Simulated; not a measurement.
# NbN, settings compared

input.yaml:

```yaml
crystal:
  lattice:
    - [0.0, 2.19185506, 2.19185506]
    - [2.19185506, 0.0, 2.19185506]
    - [2.19185506, 2.19185506, 0.0]
  atoms:
    - { symbol: Nb, position: [0.0, 0.0, 0.0] }
    - { symbol: "N", position: [0.5, 0.5, 0.5] }
kpoints:
  mp_grid: { grid: [7, 7, 7], shift: [0, 0, 0] }
magnetization:
  spin_polarized: true
scf:
  occupations: { method: gaussian, width: 0.0601 }
hamiltonian:
  pseudopotentials: { kind: paw }
  xc: r2scan
basis:
  ecutwfc: 500
output:
  forces: true
  stress: true
  eigenvalues: true
  write_density: true
  write_potential: true
  elf: true
  volumetric_format: npy
```

The command:

```bash
dft run input.yaml --threads 1 --pin off --max-ram 2560MiB --backend cpu --events-out ev --progress --plain --runs-dir out
```

Origin of the cell: a known structure type with other elements, at an estimated volume, so it need not be a known compound.

Output of this run (shortened):

```
band count auto-derived: 15 (N_el = 18.0; filled up to band 9; 13 by the electrons, moments and atoms)
Pseudopotentials: kind: paw
Pseudopotential: Nb, paw, valence charge 13, recommended cutoff 500 eV (meta_gga), Nb.paw
Pseudopotential: N, paw, valence charge 5, recommended cutoff 500 eV (meta_gga), N.paw
Functional definition: r2SCAN
  exchange = r2scan_x(k0 = k0, k1 = k1, a1 = a1)
  correlation = r2scan_c
Crystal: 2 atoms, lattice volume = 21.060 Å³
Basis set: ecut = 500 eV, 531 PW (Γ), exchange–correlation on 96×96×96 points (64 copies of the dense FFT grid, shifted against one another)
Bands: 15, of which v1, the nominal top of the filled ones, is band 9 counted from 1 (8 counted from 0)
Symmetry: 48 space group operations
[… 8 lines left out …]
Initial density: superposition of atomic densities (chi_scale 0.1, normalization cell, long waves kept (reshape's long-wave potential 0.00 eV rms))
Functional: x = r2scan, c = r2scan; τ floored in thin density (d = 2e-4 eV/Å³)
SCF iter   1: F=—  HF=-4951.470518 eV  Δρ=5.76e-2  dr2=3.79e0  dr2_τ=1.24e-1  dr2_m=0.00e0  M=0.000 μB ∫|m|=0.000 μB
SCF iter   2: F=—  HF=-4949.732357 eV  Δρ=4.75e-2  dr2=1.40e-1  dr2_τ=9.87e-2  dr2_m=2.98e-1  M=1.248 μB ∫|m|=1.248 μB  defer=24
SCF iter   3: F=—  HF=-4950.448131 eV  Δρ=3.93e-2  dr2=1.46e-1  dr2_τ=7.43e-2  dr2_m=1.58e-1  M=0.313 μB ∫|m|=0.315 μB  defer=39
SCF iter   4: F=—  HF=-4950.513459 eV  Δρ=2.82e-2  dr2=6.40e-2  dr2_τ=2.25e-3  dr2_m=9.13e-2  M=0.269 μB ∫|m|=0.276 μB  defer=44
SCF iter   5: F=—  HF=-4950.662653 eV  Δρ=7.66e-3  dr2=3.16e-2  dr2_τ=1.14e-3  dr2_m=2.64e-3  M=0.107 μB ∫|m|=0.142 μB  defer=44
[… 3 lines left out …]
SCF iter   9: F=—  HF=-4950.661020 eV  Δρ=1.77e-4  dr2=9.60e-6  dr2_τ=3.68e-7  dr2_m=1.53e-6  M=0.083 μB ∫|m|=0.095 μB  defer=44
SCF iter  10: F=—  HF=-4950.661022 eV  Δρ=5.35e-5  dr2=5.20e-7  dr2_τ=1.39e-8  dr2_m=2.36e-7  M=0.082 μB ∫|m|=0.093 μB  defer=44
SCF iter  11: F=-4950.661022 eV  HF=-4950.661022 eV  Δρ=8.15e-6  dr2=4.22e-10  dr2_τ=7.98e-10  dr2_m=1.13e-8  M=0.082 μB ∫|m|=0.092 μB
SCF iter  12: F=-4950.661022 eV  HF=-4950.661022 eV  Δρ=1.03e-6  dr2=1.28e-10  dr2_τ=6.43e-12  dr2_m=9.36e-11  M=0.082 μB ∫|m|=0.092 μB
SCF iter  13: F=-4950.661022 eV  HF=-4950.661022 eV  Δρ=3.13e-7  dr2=2.32e-12  dr2_τ=1.17e-12  dr2_m=1.35e-11  M=0.082 μB ∫|m|=0.092 μB
SCF 1 converged in 13 iterations: F = -4950.661022 eV  dr2 = 2.32e-12
SCF converged after 13 iterations
Magnetization: 0.0816 μB (9.0408 up, 8.9592 down)
Absolute magnetization: 0.0919 μB (∫|ρ↑−ρ↓|, with the PAW one-centre terms)
Spin contamination: 0.0001 ħ² per cell (⟨S²⟩ above its minimum at these occupations)
Per-site moments (μB) at R_I (Å): [(0.050849, 0.904140), (-0.004310, 0.904140)]
Free energy (F): -4950.661022 eV
Harris-Foulkes:  -4950.661022 eV  (|F-HF|=6.64e-11)
Internal energy: -4950.658847 eV  (E = F + TS)
E sigma→0 (E₀):  -4950.659935 eV
Entropy (-TS):   -0.002175 eV (-1.087 meV/atom)
Fermi energy:    20.817886 eV
--- Per-component energies (eV) ---
  E_band       = -20.944737
  E_kinetic    = 529.451300
  E_local      = -716.677701  (includes V_loc(G=0)·N_el)
  E_nonlocal   = 163.183824
  E_hartree    = 217.043678
  E_xc         = -231.316794
  E_vxc        = -323.461994  (∫ρ·V_xc dr)
  E_paw        = -3218.591647  (= ΣΔE_a)
  E_vpaw       = -126.949799  (= ΣTr[D̂ρ^β])
  E_aug_tail   = 0.000020  (compensation charges beyond the density's cutoff)
  E_vtau       = 19.422255  (kinetic-family band-sum trace: ∫τ·v_τ [+ j·A + Jᵃ·Aᵃ] dr)
  E_ewald      = -1693.529532
  E_core_change = -0.221995  (= ΣΔE_core)
  E_smearing   = -0.002175  (= −TS)
  Σ components = -4950.661022   (vs F -4950.661022, Δ=0.00e0)
--- Forces (eV/Å), atoms counted from 1 ---
  atom   1  Nb    -0.000000     0.000000     0.000000
  atom   2  N      0.000000    -0.000000    -0.000000
  max |Σ_I F_I| component: 0.0 eV/Å
--- Stress (GPa, compression-positive) ---
        6.197562       0.000000       0.000000
        0.000000       6.197562       0.000000
        0.000000       0.000000       6.197562
  P = ⅓ Tr σ = 6.1976 GPa (61.976 kbar)
```

The same input was run again with these changes:

1. `basis.ecutwfc` 500 → "800 eV"
2. `kpoints.mp_grid.shift` [0, 0, 0] → [0.5, 0.5, 0.5]; `kpoints.mp_grid.grid` [7, 7, 7] → [10, 10, 10]; `hamiltonian.pseudopotentials` { kind: paw } → { kind: nc, accuracy: standard }
3. `hamiltonian.hubbard` default → { sites: [{ species: Nb, l: d, u_eff: 8.0 }], double_counting: fll }
4. `basis.xc_grid` default → 1; `hamiltonian.xc` r2scan → revpbe

```json
{"run": "base", "end": "converged", "SCF iterations": "13", "P (GPa)": "6.20", "max force component (eV/Å)": "0.000", "moment (μB)": "0.08", "ΔE(σ→0) (meV/atom)": "0"}
{"run": "1", "end": "converged", "SCF iterations": "13", "P (GPa)": "6.14", "max force component (eV/Å)": "0.000", "moment (μB)": "0.08", "ΔE(σ→0) (meV/atom)": "-3.26"}
{"run": "2", "end": "converged", "SCF iterations": "12", "P (GPa)": "7.74", "max force component (eV/Å)": "0.000", "moment (μB)": "0.00", "ΔE(σ→0) (meV/atom)": "–"}
{"run": "3", "end": "converged", "SCF iterations": "53", "P (GPa)": "64.08", "max force component (eV/Å)": "0.000", "moment (μB)": "1.97", "ΔE(σ→0) (meV/atom)": "–"}
{"run": "4", "end": "converged", "SCF iterations": "12", "P (GPa)": "11.32", "max force component (eV/Å)": "0.000", "moment (μB)": "0.00", "ΔE(σ→0) (meV/atom)": "–"}
```

Energies are compared only where functional, datasets, charge and starting cell are the same.

Caveats of the base run: spin is on but no moment was typed; the k mesh is coarse if the cell is a metal.

Run 2: no moments, though an odd count or open d shells may carry them; the cutoff lies below the datasets' advice; the k mesh keeps only part of the crystal's symmetry; the norm-conserving files were made for PBE, not for this functional.
Run 3: one start, so the magnetic state may not be the lowest.
Run 4: forces of this functional can be a tenth off on datasets made under PBE; no moments, though an odd count or open d shells may carry them.

The base run ran for 4.1 s of wall time on 1 CPU thread(s) of a shared host, from the program's own first density.
